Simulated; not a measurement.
This log comes from an electronic-structure code, run on InGaN2 as one 4-atom ordering (P3m1) on the wurtzite lattice. The geometry is the r2SCAN minimum.

The cell:
```cif
data_structure
_symmetry_space_group_name_H-M 'P 1'
_symmetry_Int_Tables_number 1
_cell_length_a 3.3594
_cell_length_b 3.3594
_cell_length_c 5.5048
_cell_angle_alpha 90.000
_cell_angle_beta 90.000
_cell_angle_gamma 120.000
_cell_volume 53.80
loop_
_atom_site_label
_atom_site_type_symbol
_atom_site_fract_x
_atom_site_fract_y
_atom_site_fract_z
_atom_site_occupancy
Ga1 Ga 0.33333 0.66667 0.00242 1
In1 In 0.66667 0.33333 0.50027 1
N1 N 0.33333 0.66667 0.35170 1
N2 N 0.66667 0.33333 0.89561 1
```

The output, standing remarks left out:
```
Functional definition: HSE06
Crystal: 4 atoms, lattice volume = 53.801 Å³
Basis set: ecut = 420 eV, 1099 PW (Γ)
Bands: 22, of which v1, the nominal top of the filled ones, is band 18 counted from 1 (17 counted from 0)
Symmetry: 6 space group operations
Space group: P3m1 (ITA 156)
k-points: 24 of 144 (time reversal used)
[warm-up without exact exchange]
SCF 1 stopped early in 5 iterations: F = -10149.216467 eV  dr2 = 1.64e-6
[exact exchange on]
Exchange kernel: α = 0.2500, screened, ω = 0.2079 Å⁻¹, Wigner–Seitz truncation, v(0) = 1045.3657 eV·Å³, q-mesh 6×6×4
preconditioner: auto → none  [insulator: Δε(μ)=1.362 eV  ℏωp=30.4 eV]
SCF 2 stopped early in 7 iterations: F = -10153.501211 eV  dr2 = 6.36e-6
hybrid outer 1: dexx = +1.798e-2 eV, tail = 4.54e-5 eV
SCF 3 converged in 3 iterations: F = -10153.500715 eV  dr2 = 1.35e-8
hybrid outer 2: dexx = +7.154e-7 eV, tail = 4.56e-8 eV, Δε = 2.47e-3 eV
hybrid SCF converged: 2 outer / 10 inner (+5 warm-up)
Free energy (F): -10153.500715 eV
Fermi energy:    8.974622 eV
--- Per-component energies (eV) ---
  E_band       = -80.250189
  E_kinetic    = 620.431883
  E_local      = -3261.151594
  E_nonlocal   = 889.428617
  E_hartree    = 1413.537598
  E_xc         = -321.758128
  E_vxc        = -246.171228
  E_exx        = -107.756627
  E_paw        = -6386.686195
  E_vpaw       = -694.350456
  E_ewald      = -3000.125591
  E_core_change = 0.579181
--- G₀W₀: contour deformation, 7 samples at zero and on the imaginary axis and 2 off it, 144 q-points, 295 empty bands' worth ---
    ik  band        ε_KS         Σx   Σc(E_QP)       V_xc       Z   E_QP_lin       E_QP  E_QP is
     0    17      8.9746   -22.9282     2.5553   -20.2772  0.7715     8.8787     8.8790  root
     0    18      8.9746   -22.9282     2.5553   -20.2772  0.7715     8.8787     8.8790  root
     0    19     10.3852   -10.9023    -3.4032   -14.4403  0.8096    10.5203    10.5199  root
     0    20     13.6015    -9.4026    -4.3165   -13.8429  0.8115    13.7255    13.7252  root
     1    17      8.8466   -22.8266     2.6036   -20.1213  0.7710     8.7447     8.7449  root
     1    18      8.8466   -22.8266     2.6036   -20.1213  0.7710     8.7447     8.7449  root
     1    19     11.6917   -11.7924    -3.3643   -15.3482  0.7990    11.8839    11.8832  root
     1    20     13.5965    -9.5470    -4.2952   -13.9771  0.8074    13.7318    13.7315  root
     2    17      8.6787   -22.6832     2.6710   -19.9056  0.7703     8.5718     8.5721  root
     2    18      8.6787   -22.6832     2.6710   -19.9056  0.7703     8.5718     8.5721  root
     2    19     12.7904   -10.4346    -3.9675   -14.5941  0.7982    12.9832    12.9825  root
     2    20     13.4361   -10.5967    -4.1001   -14.8641  0.7966    13.6039    13.6034  root
     3    17      8.5199   -22.4634     2.5139   -19.8290  0.7711     8.3991     8.3994  root
     3    18      8.7390   -22.7637     2.6121   -20.0439  0.7707     8.6312     8.6315  root
     3    19     12.0129   -11.6131    -3.4441   -15.2512  0.7979    12.2076    12.2069  root
     3    20     14.8034    -9.6836    -4.5131   -14.3602  0.8006    14.9674    14.9668  root
     4    17      8.2637   -22.2424     2.6159   -19.4941  0.7700     8.1309     8.1313  root
     4    18      8.5578   -22.5974     2.6643   -19.8184  0.7700     8.4429     8.4432  root
     4    19     12.7289   -11.3701    -3.6999   -15.2739  0.7934    12.9336    12.9328  root
     4    20     14.7141    -9.8081    -4.5049   -14.4844  0.7969    14.8861    14.8855  root
     5    17      7.6433   -21.6330     2.7718   -18.7049  0.7669     7.4865     7.4871  root
     5    18      8.3318   -22.4118     2.7377   -19.5518  0.7691     8.2091     8.2094  root
     5    19     13.5158   -10.4990    -4.0911   -14.7825  0.7890    13.7090    13.7082  root
     5    20     14.3986   -10.4813    -4.3155   -14.9868  0.7916    14.5894    14.5886  root
     6    17      8.1329   -22.1200     2.6354   -19.3476  0.7696     7.9955     7.9959  root
     6    18      8.5735   -22.6324     2.6573   -19.8596  0.7702     8.4577     8.4580  root
     6    19     12.5390   -11.0947    -3.6844   -14.9712  0.7963    12.7318    12.7311  root
     6    20     14.7689    -9.8522    -4.4936   -14.5175  0.7956    14.9413    14.9407  root
     7    17      7.6178   -21.5505     2.6717   -18.7187  0.7679     7.4572     7.4577  root
     7    18      8.2438   -22.3610     2.7195   -19.5134  0.7689     8.1154     8.1158  root
     7    19     13.6388   -10.0153    -4.1272   -14.3099  0.7967    13.8067    13.8062  root
     7    20     15.2898    -8.4769    -4.4884   -13.0435  0.8092    15.3681    15.3680  root
     8    17      7.7542   -21.8148     2.7090   -18.9595  0.7674     7.6075     7.6079  root
     8    18      7.9971   -22.1318     2.7743   -19.2213  0.7678     7.8604     7.8608  root
     8    19     13.7501    -9.1431    -4.1961   -13.4503  0.8037    13.8615    13.8612  root
     8    20     15.0829    -8.8367    -4.4119   -13.3479  0.8004    15.1824    15.1821  root
  […]
```

The points are ik 0 = (0, 0, 0) (Γ), ik 1 = (0, 0, 1/4), ik 2 = (0, 0, -1/2), ik 3 = (0, 1/6, 0), ik 4 = (0, 1/6, 1/4), ik 5 = (0, 1/6, -1/2), ik 6 = (0, 1/6, -1/4), ik 7 = (0, 1/3, 0), ik 8 = (0, 1/3, 1/4), ik 9 = (0, 1/3, -1/2), ik 10 = (0, 1/3, -1/4), ik 11 = (0, -1/2, 0); band 18 is the last filled one.

Question: Reconstruct the input.

Answer:
```yaml
crystal:
  # lattice and atoms as above
kpoints:
  mp_grid: { grid: [6, 6, 4] }
hamiltonian:
  xc: hse06
scf:
  occupations: { method: fixed }
gw:
  n_empty_bands: 295
  ecut_chi: 180
  qp_bands: [v2, c2]
  qp_kpoints: band_edges
  screening: { model: contour_deformation }
```
The quasiparticle table needs the gw block. The exchange loop and the term E_exx show exact exchange. Not every key shows in the log; this is the file that was used, less any keys that only write grids.

Wall time 43 s on 1 × NVIDIA H100 80GB HBM3 with 2 threads of AMD EPYC 7R13 Processor (Zen 3) (shared host), load about 1.4 per core; peak host memory 2.3 GiB.

(Calculated; spin-unpolarised; the phase may be known or hypothetical.)

Spin-orbit coupling is left out.
